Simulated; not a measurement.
# SrSi (CrB type): how the settings move a calculation

How sensitive is a calculation of SrSi (CrB type) to its settings? A reference run comes first, then three runs with altered input.

Method: reference: DFT PBE, scalar-relativistic, plane waves, PAW.

3 further runs of the same task are left out: 1 for a known fault of the program, 1 that didn't finish, 1 set aside as unsound or not needed.

## Step 1: Starting point

The structure is orthorhombic, space group Cmcm (No. 63). Conventional cell: a = 4.395 Å, b = 11.615 Å, c = 4.331 Å, α = 90.00°, β = 90.00°, γ = 90.00°. Sr (site symmetry m2m) has 7 Si at 3.23 to 3.38 Å as nearest neighbours. Si (site symmetry m2m) is surrounded by 2 Si at 2.63 Å and 7 Sr at 3.23 to 3.38 Å.

As a file:

```xyz
4
Lattice="2.1976 -5.8073 0.0000 2.1976 5.8073 0.0000 0.0000 0.0000 4.3309" Properties=species:S:1:pos:R:3 pbc="T T T"
Sr    2.1976   -4.1203    1.0827
Sr    2.1976    4.1203    3.2482
Si    2.1976   -0.7433    1.0827
Si    2.1976    0.7433    3.2482
```

## Step 2: The reference run

The input, input.yaml:

```yaml
crystal:
  lattice:
    - [2.1976118608, -5.8072679283, 0.0]
    - [2.1976118608, 5.8072679283, 0.0]
    - [0.0, 0.0, 4.3308788977]
  atoms:
    - { symbol: Sr, position: [0.85475, 0.14525, 0.25] }
    - { symbol: Sr, position: [0.14525, 0.85475, 0.75] }
    - { symbol: Si, position: [0.564, 0.436, 0.25] }
    - { symbol: Si, position: [0.436, 0.564, 0.75] }
basis:
  ecutwfc: 420
  ecutrho_ratio: 4
kpoints:
  mp_grid: { grid: [6, 6, 6] }
hamiltonian:
  xc: pbe
scf:
  occupations: { method: gaussian, width: 0.05 }
output:
  forces: true
  stress: true
  eigenvalues: true
relax:
  f_tol: 0.015
  max_steps: 40
  cell: { stress_tol: 0.15, fix: [volume] }
```

Run with:

```console
$ dft run input.yaml --threads 4 --pin off --max-ram 6144MiB --backend cpu --events-out ev --progress --plain --runs-dir out
```

Excerpt of the output:

```text
[...]
Basis set: ecut = 420 eV, 2187 PW (Γ), exchange–correlation on 90×90×60 points (8 copies of the dense FFT grid, shifted against one another)
[...]
k-points: 52 of 216
[...]
SCF iter   1: F=—  HF=-8361.672221 eV  |F-HF|=—  |Δ(HF+E_count)|=         —  Δρ=1.90e-3  dr2=1.47e-2  ethr=1.77e-3  ⟨swp⟩=9.0  Hψ=6405  notcnv=0
preconditioner: auto → Kerker (q_TF=auto, 2.170 Å⁻¹)  [metal: Δε(μ)=0.030 eV  Ē_g=5.206 eV  σ=0.050 eV  W_gap=0.33  n_scr=26 (ndim 8)  ℏωp=12.2 eV  f_vac=0.000  D(μ)=2.34/eV (n_scr^D=12)]
SCF iter   2: F=—  HF=-8361.671667 eV  |F-HF|=—  |Δ(HF+E_count)|=   5.54e-4  Δρ=1.23e-3  dr2=6.62e-3  ethr=5.25e-5  ⟨swp⟩=2.6  Hψ=1940  notcnv=0
[...]
relax step   1: F+E_penalty+E_count = -8361.67048989 eV  Δ(F+E_penalty+E_count) = +0.000e0 eV  max|allowed force component| = 3.758e-1 eV/Å  Δτ_max = 0.0000 Å  P = -0.127 GPa  Ω = 110.542 Å³  fix = [volume]  reactions: volume -0.127 GPa  (7 SCF iters, dr2 thre
Basis set: ecut = 420 eV, 2177 PW (Γ), exchange–correlation on 90×90×60 points (8 copies of the dense FFT grid, shifted against one another)
[...]
relax step   2: F+E_penalty+E_count = -8361.91039531 eV  Δ(F+E_penalty+E_count) = -2.399e-1 eV  max|allowed force component| = 9.411e-2 eV/Å  Δτ_max = 0.0853 Å  P = +0.336 GPa  Ω = 110.542 Å³  energy of the carried Pulay correction = +4.189e-16 eV  fix = [volu
Basis set: ecut = 420 eV, 2155 PW (Γ), exchange–correlation on 90×90×60 points (8 copies of the dense FFT grid, shifted against one another)
[...]
relax step   3: F+E_penalty+E_count = -8361.95574757 eV  Δ(F+E_penalty+E_count) = -4.535e-2 eV  max|allowed force component| = 5.216e-2 eV/Å  Δτ_max = 0.0091 Å  P = +0.301 GPa  Ω = 110.542 Å³  fix = [volume]  reactions: volume +0.301 GPa  (5 SCF iters, dr2 thr
Basis set: ecut = 420 eV, 2161 PW (Γ), exchange–correlation on 90×90×60 points (8 copies of the dense FFT grid, shifted against one another)
[...]
relax step   4: F+E_penalty+E_count = -8361.95818973 eV  Δ(F+E_penalty+E_count) = -2.442e-3 eV  max|allowed force component| = 3.566e-3 eV/Å  Δτ_max = 0.0096 Å  P = +0.197 GPa  Ω = 110.542 Å³  fix = [volume]  reactions: volume +0.197 GPa  (4 SCF iters, dr2 thr
[...]
SCF iter   4: F=—  HF=-8361.958946 eV  |F-HF|=—  |Δ(HF+E_count)|=   1.00e-8  Δρ=5.70e-7  dr2=4.09e-10  ethr=1.29e-12  ⟨swp⟩=8.1  Hψ=5460  notcnv=0
SCF iter   5: F=-8361.958946 eV  HF=-8361.958946 eV  |F-HF|=7.28e-12  |Δ(HF+E_count)|=  3.84e-10  Δρ=1.12e-7  dr2=1.89e-11  ethr=1.29e-12  ⟨swp⟩=4.7  Hψ=3291  notcnv=0
[...]
relax step   5: F+E_penalty+E_count = -8361.95894618 eV  Δ(F+E_penalty+E_count) = -7.564e-4 eV  max|allowed force component| = 3.623e-3 eV/Å  Δτ_max = 0.0000 Å  P = +0.206 GPa  Ω = 110.542 Å³  fix = [volume]  reactions: volume +0.206 GPa  stress off target by 
[...]
SCF converged after 5 iterations
Free energy (F): -8361.958946 eV
[...]
E sigma→0 (E₀):  -8361.958165 eV
[...]
Fermi energy:    7.836551 eV
[...]
  P = ⅓ Tr σ = 0.2060 GPa (2.060 kbar)
[...]
--- Relaxed structure (4 steps of the walk, 4 accepted, 1 SCFs on fresh bases) ---
[...]
```

Wall time 19 s (4 threads of Arm Neoverse N1, shared host); peak memory 0.46 GiB.

## Step 3: Changed: mp_grid.grid [8, 8, 8], occupations.method fermi_dirac, occupations.width 0.005

The input, input.yaml:

```yaml
crystal:
  lattice:
    - [2.389528539359, -5.69431992298, -4.187992857455e-34]
    - [2.389528539359, 5.69431992298, 1.212501677428e-33]
    - [7.820828146474e-34, 6.082866336146e-34, 4.062045731008]
  atoms:
    - { symbol: Sr, position: [0.8604816935081, 0.1395183064919, 0.25] }
    - { symbol: Sr, position: [0.1395183064919, 0.8604816935081, 0.75] }
    - { symbol: Si, position: [0.5633110296364, 0.4366889703636, 0.25] }
    - { symbol: Si, position: [0.4366889703636, 0.5633110296364, 0.75] }
basis:
  ecutwfc: 420
  ecutrho_ratio: 4
kpoints:
  mp_grid: { grid: [8, 8, 8] }
hamiltonian:
  xc: pbe
scf:
  occupations: { method: fermi_dirac, width: 0.005 }
output:
  forces: true
  stress: true
  write_density: true
  write_potential: true
  elf: true
  volumetric_format: npy
```

Run with:

```console
$ dft run input.yaml --threads 4 --pin off --max-ram 6144MiB --backend cpu --events-out ev --progress --plain --runs-dir out
```

Output:

```text
Warning: RAYON_NUM_THREADS=4 ignored (pool sized by the plan → 4); use --threads N
Engine: dft, aarch64-unknown-linux-gnu
Pseudopotentials: kind: paw
Pseudopotential: Sr, paw, valence charge 10, recommended cutoff 420 eV (normal), Sr.paw
Pseudopotential: Si, paw, valence charge 4, recommended cutoff 420 eV (normal), Si.paw
Functional definition: PBE
  parameter kappa = 0.804
  parameter beta = 0.06672455060314922
  exchange = pbe_x(kappa = kappa, mu = beta*pi^2/3)
  correlation = pbe_c(beta = beta)
Crystal: 4 atoms, lattice volume = 110.542 Å³
Basis set: ecut = 420 eV, 2161 PW (Γ), exchange–correlation on 90×90×60 points (8 copies of the dense FFT grid, shifted against one another)
Bands: 18, of which v1, the nominal top of the filled ones, is band 14 counted from 1 (13 counted from 0)
Symmetry: 8 space group operations
Space group: Cmcm (ITA 63), of the structure as read, at distance tolerance 4.8e-5 Å
k-points: 105 of 512
Non-local potential: Sr, projectors of the file, l = 0: 3, l = 1: 2, l = 2: 2
Non-local potential: Si, projectors of the file, l = 0: 2, l = 1: 2, l = 2: 2
PAW form: soft (Blöchl's): semilocal exchange-correlation on the pseudo side does not see the compensation charge
PAW one-centre angular grid: Sr, 110 points (default); XC on 64 Gauss nodes
PAW one-centre angular grid: Si, 110 points (default); XC on 64 Gauss nodes
Initial density: superposition of atomic densities (neutral atoms: chi_scale 0, normalization atom), corrected by the library's trained network
Initial wavefunctions: pseudopotential atomic-orbital guess
Functional: x = pbe(κ = 0.804, μ = 0.2195149727645171), c = pbe(β = 0.06672455060314922)
SCF iter   1: F=—  HF=-8361.951381 eV  |F-HF|=—  |Δ(HF+E_count)|=         —  Δρ=2.02e-3  dr2=1.04e-2  ethr=1.77e-3  ⟨swp⟩=9.0  Hψ=13135  notcnv=0
preconditioner: auto → Resta (q_TF=auto, 2.170 Å⁻¹)  ε∞=6.2  [insulator: Δε(μ)=0.016 eV  Ē_g=5.385 eV  σ=0.005 eV  W_gap=0.58  n_scr=24 (ndim 8)  ℏωp=12.2 eV  f_vac=0.000  D(μ)=1.20/eV (n_scr^D=2)  ε∞_Penn≈6.2]
SCF iter   2: F=—  HF=-8361.950726 eV  |F-HF|=—  |Δ(HF+E_count)|=   6.54e-4  Δρ=1.12e-3  dr2=2.70e-3  ethr=3.70e-5  ⟨swp⟩=3.0  Hψ=4784  notcnv=0  defer=4
SCF iter   3: F=—  HF=-8361.950334 eV  |F-HF|=—  |Δ(HF+E_count)|=   3.92e-4  Δρ=2.54e-4  dr2=1.13e-4  ethr=9.63e-6  ⟨swp⟩=3.0  Hψ=3318  notcnv=0  defer=4
SCF iter   4: F=—  HF=-8361.950318 eV  |F-HF|=—  |Δ(HF+E_count)|=   1.58e-5  Δρ=7.41e-5  dr2=8.11e-6  ethr=4.04e-7  ⟨swp⟩=2.0  Hψ=3102  notcnv=0  defer=4
SCF iter   5: F=—  HF=-8361.950310 eV  |F-HF|=—  |Δ(HF+E_count)|=   8.30e-6  Δρ=1.77e-5  dr2=5.56e-7  ethr=2.90e-8  ⟨swp⟩=2.4  Hψ=2725  notcnv=0  defer=4
SCF iter   6: F=-8361.950310 eV  HF=-8361.950310 eV  |F-HF|=6.20e-9  |Δ(HF+E_count)|=   2.63e-7  Δρ=4.79e-6  dr2=2.67e-8  ethr=3.57e-10  ⟨swp⟩=12.0  Hψ=16340  notcnv=0
SCF 1 converged in 6 iterations: F = -8361.950310 eV  dr2 = 2.67e-8
SCF converged after 6 iterations
Free energy (F): -8361.950310 eV
Harris-Foulkes:  -8361.950310 eV  (|F-HF|=6.20e-9)
Internal energy: -8361.950194 eV  (E = F + TS)
E sigma→0 (E₀):  -8361.950252 eV
Entropy (-TS):   -0.000117 eV (-0.029 meV/atom)
Fermi energy:    7.848187 eV
--- Per-component energies (eV) ---
  E_band       = -179.080068
  E_kinetic    = 570.297938
  E_local      = -1369.545520  (includes V_loc(G=0)·N_el)
  E_nonlocal   = 454.802529
  E_hartree    = 334.294168
  E_xc         = -456.957878
  E_vxc        = -417.581113  (∫ρ·V_xc dr)
  E_paw        = -6414.334664  (= ΣΔE_a)
  E_vpaw       = -85.640728  (= ΣTr[D̂ρ^β])
  E_aug_tail   = 0.000011  (compensation charges beyond the density's cutoff)
  E_ewald      = -1480.506778
  E_smearing   = -0.000117  (= −TS)
  E_closure    = -0.000000  (closes the sum)
  Σ components = -8361.950310   (vs F -8361.950310, Δ=0.00e0)
--- Forces (eV/Å), atoms counted from 1 ---
  atom   1  Sr    -0.00000000    -0.04026963    -0.00000000
  atom   2  Sr     0.00000000     0.04026963     0.00000000
  atom   3  Si     0.00000000    -0.04665704     0.00000000
  atom   4  Si    -0.00000000     0.04665704    -0.00000000
  max |Σ_I F_I| component: 5.55e-17 eV/Å
--- Stress (GPa, compression-positive) ---
        0.646683       0.000000       0.000000
        0.000000      -0.074134       0.000000
        0.000000       0.000000      -0.067779
  P = ⅓ Tr σ = 0.1683 GPa (1.683 kbar)
--- Band table (eV; the first three rows and the last of 105) ---
  k-point 0: bands = ["-27.7069", "-27.6592", "-9.9888", "-9.7899", "-9.7286", "-9.7096", "-9.6056", "-9.5600", "-1.9172", "2.6286", "5.5876", "5.6641", "5.9361", "7.3527", "8.8808", "8.9398", "10.3261", "10.8263"]
  k-point 1: bands = ["-27.7036", "-27.6595", "-9.9718", "-9.7837", "-9.7346", "-9.7270", "-9.6169", "-9.5973", "-1.7749", "2.5949", "5.1116", "5.7007", "5.7230", "8.1874", "8.4633", "8.8629", "10.0495", "10.3772"]
  k-point 2: bands = ["-27.6949", "-27.6611", "-9.9248", "-9.7918", "-9.7678", "-9.7242", "-9.6873", "-9.6505", "-1.3575", "2.1861", "4.4809", "5.8160", "6.0488", "7.6431", "8.1643", "8.9057", "9.6992", "10.0440"]
  k-point 104: bands = ["-27.6729", "-27.6729", "-9.9873", "-9.9873", "-9.7334", "-9.7334", "-9.6307", "-9.6307", "0.3279", "0.3279", "4.7977", "4.7977", "6.6698", "6.6698", "8.9641", "8.9641", "9.9766", "9.9766"]
```

Run time: 8.7 s. Hardware: 4 threads of Arm Neoverse N1, shared host; peak memory 0.51 GiB.

Changing the k-point mesh and smearing moves the energy by +2.0 meV/atom (σ→0 values), and the largest force goes from 0.00 to 0.05 eV/Å. More than one kind of setting changed, and this run alone doesn't tell their shares apart.

## Step 4: Changing settings: mp_grid.shift [0.5, 0.5, 0.5]

The input, input.yaml:

```yaml
crystal:
  lattice:
    - [2.389528539359, -5.69431992298, -4.187992857455e-34]
    - [2.389528539359, 5.69431992298, 1.212501677428e-33]
    - [7.820828146474e-34, 6.082866336146e-34, 4.062045731008]
  atoms:
    - { symbol: Sr, position: [0.8604816935081, 0.1395183064919, 0.25] }
    - { symbol: Sr, position: [0.1395183064919, 0.8604816935081, 0.75] }
    - { symbol: Si, position: [0.5633110296364, 0.4366889703636, 0.25] }
    - { symbol: Si, position: [0.4366889703636, 0.5633110296364, 0.75] }
basis:
  ecutwfc: 420
  ecutrho_ratio: 4
kpoints:
  mp_grid: { grid: [6, 6, 6], shift: [0.5, 0.5, 0.5] }
hamiltonian:
  xc: pbe
scf:
  occupations: { method: gaussian, width: 0.05 }
output:
  forces: true
  stress: true
```

Run with:

```console
$ dft run input.yaml --threads 4 --pin off --max-ram 6144MiB --backend cpu --events-out ev --progress --plain --runs-dir out
```

Output:

```text
Warning: RAYON_NUM_THREADS=4 ignored (pool sized by the plan → 4); use --threads N
[... 9 set-up lines as earlier in the session ...]
Crystal: 4 atoms, lattice volume = 110.542 Å³
Basis set: ecut = 420 eV, 2161 PW (Γ), exchange–correlation on 90×90×60 points (8 copies of the dense FFT grid, shifted against one another)
Bands: 18, of which v1, the nominal top of the filled ones, is band 14 counted from 1 (13 counted from 0)
[... 2 set-up lines as earlier in the session ...]
k-points: 36 of 216
[... 8 set-up lines as earlier in the session ...]
SCF iter   1: F=—  HF=-8361.947565 eV  |F-HF|=—  |Δ(HF+E_count)|=         —  Δρ=2.25e-3  dr2=1.83e-2  ethr=1.77e-3  ⟨swp⟩=8.6  Hψ=4434  notcnv=0
preconditioner: auto → Kerker (q_TF=auto, 2.170 Å⁻¹)  [metal: Δε(μ)=0.028 eV  Ē_g=5.382 eV  σ=0.050 eV  W_gap=0.29  n_scr=24 (ndim 8)  ℏωp=12.2 eV  f_vac=0.000  D(μ)=1.71/eV (n_scr^D=8)]
SCF iter   2: F=—  HF=-8361.946047 eV  |F-HF|=—  |Δ(HF+E_count)|=   1.52e-3  Δρ=1.40e-3  dr2=7.42e-3  ethr=6.53e-5  ⟨swp⟩=2.6  Hψ=1366  notcnv=0
SCF iter   3: F=—  HF=-8361.944370 eV  |F-HF|=—  |Δ(HF+E_count)|=   1.68e-3  Δρ=3.58e-4  dr2=1.29e-4  ethr=2.65e-5  ⟨swp⟩=2.0  Hψ=860  notcnv=0
SCF iter   4: F=—  HF=-8361.944354 eV  |F-HF|=—  |Δ(HF+E_count)|=   1.60e-5  Δρ=1.21e-4  dr2=1.98e-5  ethr=4.61e-7  ⟨swp⟩=2.0  Hψ=1048  notcnv=0
SCF iter   5: F=—  HF=-8361.944340 eV  |F-HF|=—  |Δ(HF+E_count)|=   1.46e-5  Δρ=2.59e-5  dr2=1.40e-6  ethr=7.07e-8  ⟨swp⟩=2.2  Hψ=1081  notcnv=0
SCF iter   6: F=—  HF=-8361.944340 eV  |F-HF|=—  |Δ(HF+E_count)|=   6.07e-8  Δρ=8.73e-6  dr2=1.13e-7  ethr=5.01e-9  ⟨swp⟩=2.1  Hψ=1142  notcnv=0
SCF iter   7: F=-8361.944340 eV  HF=-8361.944340 eV  |F-HF|=6.93e-10  |Δ(HF+E_count)|=   4.68e-9  Δρ=2.95e-6  dr2=8.17e-9  ethr=3.57e-10  ⟨swp⟩=5.0  Hψ=2364  notcnv=0
SCF 1 converged in 7 iterations: F = -8361.944340 eV  dr2 = 8.17e-9
SCF converged after 7 iterations
Free energy (F): -8361.944340 eV
Harris-Foulkes:  -8361.944340 eV  (|F-HF|=6.93e-10)
Internal energy: -8361.941966 eV  (E = F + TS)
E sigma→0 (E₀):  -8361.943153 eV
Entropy (-TS):   -0.002373 eV (-0.593 meV/atom)
Fermi energy:    7.817377 eV
--- Per-component energies (eV) ---
  E_band       = -179.099056
  E_kinetic    = 570.269523
  E_local      = -1369.492933  (includes V_loc(G=0)·N_el)
  E_nonlocal   = 454.789995
  E_hartree    = 334.259691
  E_xc         = -456.926648
  E_vxc        = -417.542015  (∫ρ·V_xc dr)
  E_paw        = -6414.334826  (= ΣΔE_a)
  E_vpaw       = -85.642251  (= ΣTr[D̂ρ^β])
  E_aug_tail   = 0.000011  (compensation charges beyond the density's cutoff)
  E_ewald      = -1480.506778
  E_smearing   = -0.002373  (= −TS)
  E_closure    = -0.000000  (closes the sum)
  Σ components = -8361.944340   (vs F -8361.944340, Δ=0.00e0)
--- Forces (eV/Å), atoms counted from 1 ---
  atom   1  Sr    -0.00000000    -0.01456126    -0.00000000
  atom   2  Sr     0.00000000     0.01456126     0.00000000
  atom   3  Si     0.00000000    -0.09595356     0.00000000
  atom   4  Si    -0.00000000     0.09595356    -0.00000000
  max |Σ_I F_I| component: 2.78e-17 eV/Å
--- Stress (GPa, compression-positive) ---
        0.782070       0.000000       0.000000
        0.000000       0.126554       0.000000
        0.000000       0.000000      -0.483911
  P = ⅓ Tr σ = 0.1416 GPa (1.416 kbar)
```

Wall time 2.5 s (4 threads of Arm Neoverse N1, shared host); peak memory 0.41 GiB.

Changing the k-point mesh moves the energy by +3.7 meV/atom, and the largest force goes from 0.00 to 0.10 eV/Å. The energy is not variational in the mesh, so the sign tells nothing.

## Step 5: Changed: ecutwfc 29.4 Ry

The input, input.yaml:

```yaml
crystal:
  lattice:
    - [2.389528539359, -5.69431992298, -4.187992857455e-34]
    - [2.389528539359, 5.69431992298, 1.212501677428e-33]
    - [7.820828146474e-34, 6.082866336146e-34, 4.062045731008]
  atoms:
    - { symbol: Sr, position: [0.8604816935081, 0.1395183064919, 0.25] }
    - { symbol: Sr, position: [0.1395183064919, 0.8604816935081, 0.75] }
    - { symbol: Si, position: [0.5633110296364, 0.4366889703636, 0.25] }
    - { symbol: Si, position: [0.4366889703636, 0.5633110296364, 0.75] }
basis:
  ecutwfc: "29.4 Ry"
  ecutrho_ratio: 4
kpoints:
  mp_grid: { grid: [6, 6, 6] }
hamiltonian:
  xc: pbe
scf:
  occupations: { method: gaussian, width: 0.05 }
output:
  forces: true
  stress: true
  write_density: true
  write_potential: true
  elf: true
  volumetric_format: npy
```

Run with:

```console
$ dft run input.yaml --threads 4 --pin off --max-ram 6144MiB --backend cpu --events-out ev --progress --plain --runs-dir out
```

Output:

```text
Warning: basis.ecutwfc = 400.00737781602356 eV is below the records' recommended 420 eV, and the density's cutoff is lower with it unless basis.ecutrho_ratio is high enough to keep the records' density cutoff: compare with a run at a higher cutoff
Warning: basis.ecutrho_ratio = 4 (ecutrho = 1600.0295112640943 eV) is below the records' recommended 1680 eV
Warning: RAYON_NUM_THREADS=4 ignored (pool sized by the plan → 4); use --threads N
[... 9 set-up lines as earlier in the session ...]
Crystal: 4 atoms, lattice volume = 110.542 Å³
Basis set: ecut = 400.00737781602356 eV, 1993 PW (Γ), exchange–correlation on 90×90×54 points (8 copies of the dense FFT grid, shifted against one another)
Bands: 18, of which v1, the nominal top of the filled ones, is band 14 counted from 1 (13 counted from 0)
[... 2 set-up lines as earlier in the session ...]
k-points: 52 of 216
[... 8 set-up lines as earlier in the session ...]
SCF iter   1: F=—  HF=-8361.958468 eV  |F-HF|=—  |Δ(HF+E_count)|=         —  Δρ=1.92e-3  dr2=8.52e-3  ethr=1.77e-3  ⟨swp⟩=8.4  Hψ=6329  notcnv=0
preconditioner: auto → Resta (q_TF=auto, 2.170 Å⁻¹)  ε∞=6.2  [insulator: Δε(μ)=0.077 eV  Ē_g=5.390 eV  σ=0.050 eV  W_gap=0.61  n_scr=24 (ndim 8)  ℏωp=12.2 eV  f_vac=0.000  D(μ)=1.23/eV (n_scr^D=2)  ε∞_Penn≈6.2]
SCF iter   2: F=—  HF=-8361.958426 eV  |F-HF|=—  |Δ(HF+E_count)|=   4.16e-5  Δρ=1.06e-3  dr2=2.16e-3  ethr=3.04e-5  ⟨swp⟩=2.4  Hψ=2016  notcnv=0
SCF iter   3: F=—  HF=-8361.958265 eV  |F-HF|=—  |Δ(HF+E_count)|=   1.61e-4  Δρ=2.45e-4  dr2=8.80e-5  ethr=7.73e-6  ⟨swp⟩=2.1  Hψ=1291  notcnv=0
SCF iter   4: F=—  HF=-8361.958254 eV  |F-HF|=—  |Δ(HF+E_count)|=   1.15e-5  Δρ=7.25e-5  dr2=6.87e-6  ethr=3.14e-7  ⟨swp⟩=2.1  Hψ=1535  notcnv=0
SCF iter   5: F=—  HF=-8361.958257 eV  |F-HF|=—  |Δ(HF+E_count)|=   2.66e-6  Δρ=1.90e-5  dr2=5.43e-7  ethr=2.46e-8  ⟨swp⟩=2.2  Hψ=1156  notcnv=0
SCF iter   6: F=-8361.958257 eV  HF=-8361.958257 eV  |F-HF|=6.97e-9  |Δ(HF+E_count)|=   2.91e-7  Δρ=4.02e-6  dr2=1.81e-8  ethr=3.57e-10  ⟨swp⟩=12.2  Hψ=8075  notcnv=0
SCF 1 converged in 6 iterations: F = -8361.958257 eV  dr2 = 1.81e-8
SCF converged after 6 iterations
Free energy (F): -8361.958257 eV
Harris-Foulkes:  -8361.958257 eV  (|F-HF|=6.97e-9)
Internal energy: -8361.956694 eV  (E = F + TS)
E sigma→0 (E₀):  -8361.957476 eV
Entropy (-TS):   -0.001562 eV (-0.391 meV/atom)
Fermi energy:    7.836593 eV
--- Per-component energies (eV) ---
  E_band       = -179.168350
  E_kinetic    = 570.259157
  E_local      = -1369.491040  (includes V_loc(G=0)·N_el)
  E_nonlocal   = 454.853113
  E_hartree    = 334.208287
  E_xc         = -456.954078
  E_vxc        = -417.571358  (∫ρ·V_xc dr)
  E_paw        = -6414.325373  (= ΣΔE_a)
  E_vpaw       = -85.634310  (= ΣTr[D̂ρ^β])
  E_aug_tail   = 0.000016  (compensation charges beyond the density's cutoff)
  E_ewald      = -1480.506778
  E_smearing   = -0.001562  (= −TS)
  E_closure    = 0.000000  (closes the sum)
  Σ components = -8361.958257   (vs F -8361.958257, Δ=0.00e0)
--- Forces (eV/Å), atoms counted from 1 ---
  atom   1  Sr    -0.00000000    -0.00332081    -0.00000000
  atom   2  Sr     0.00000000     0.00332081     0.00000000
  atom   3  Si     0.00000000    -0.00378940     0.00000000
  atom   4  Si    -0.00000000     0.00378940    -0.00000000
  max |Σ_I F_I| component: 5.55e-17 eV/Å
--- Stress (GPa, compression-positive) ---
        0.259544       0.000000       0.000000
        0.000000       0.140843       0.000000
        0.000000       0.000000       0.218188
  P = ⅓ Tr σ = 0.2062 GPa (2.062 kbar)
--- Band table (eV; the first three rows and the last of 52) ---
  k-point 0: bands = ["-27.7130", "-27.6652", "-9.9941", "-9.7923", "-9.7312", "-9.7196", "-9.6106", "-9.5700", "-1.9100", "2.6274", "5.5890", "5.6601", "5.9473", "7.3559", "8.8701", "8.9338", "10.3256", "10.8197"]
  k-point 1: bands = ["-27.7073", "-27.6659", "-9.9643", "-9.7817", "-9.7618", "-9.7286", "-9.6336", "-9.6307", "-1.6581", "2.5287", "4.8141", "5.7255", "5.8215", "8.1873", "8.5274", "8.7443", "9.7589", "10.1816"]
  k-point 2: bands = ["-27.6935", "-27.6696", "-9.8879", "-9.8382", "-9.7616", "-9.7572", "-9.7264", "-9.6896", "-0.9310", "1.5803", "4.5896", "5.9412", "6.1938", "7.1359", "7.5868", "8.6349", "9.9395", "10.4806"]
  k-point 51: bands = ["-27.6789", "-27.6789", "-9.9954", "-9.9954", "-9.7359", "-9.7359", "-9.6379", "-9.6379", "0.3348", "0.3348", "4.8015", "4.8015", "6.6635", "6.6635", "8.9588", "8.9588", "9.9771", "9.9771"]
```

It took 4.2 s on 4 threads of Arm Neoverse N1, shared host; peak memory 0.43 GiB.

Changing the cutoff hardly moves the energy: +0.2 meV/atom.

## Step 6: All runs together

| run | ending | energy change | pressure (GPa) | gap (eV) | force (eV/Å) | cycles | time |
| --- | --- | --- | --- | --- | --- | --- | --- |
| reference | converged | 0 | 0.2 | 0.00 | 0.00 | - | 19 s |
| 1: mp_grid.grid [8, 8, 8], occupations.method fermi_dirac, occupations.width 0.005 | converged | +2.0 meV/atom (σ→0) | 0.2 | 0.00 | 0.05 | 6 | 8.7 s |
| 2: mp_grid.shift [0.5, 0.5, 0.5] | converged | +3.7 meV/atom | 0.1 | 0.00 | 0.10 | 7 | 2.5 s |
| 3: ecutwfc 29.4 Ry | converged | +0.2 meV/atom | 0.2 | 0.00 | 0.00 | 6 | 4.2 s |

Times don't compare one to one where runs were asked for different outputs or read a saved state (see the inputs); cycles may leave out searches for a lower state.

Run 3 ran under the cutoff that the potentials recommend, as the log warns, so basis error is mixed into its values.
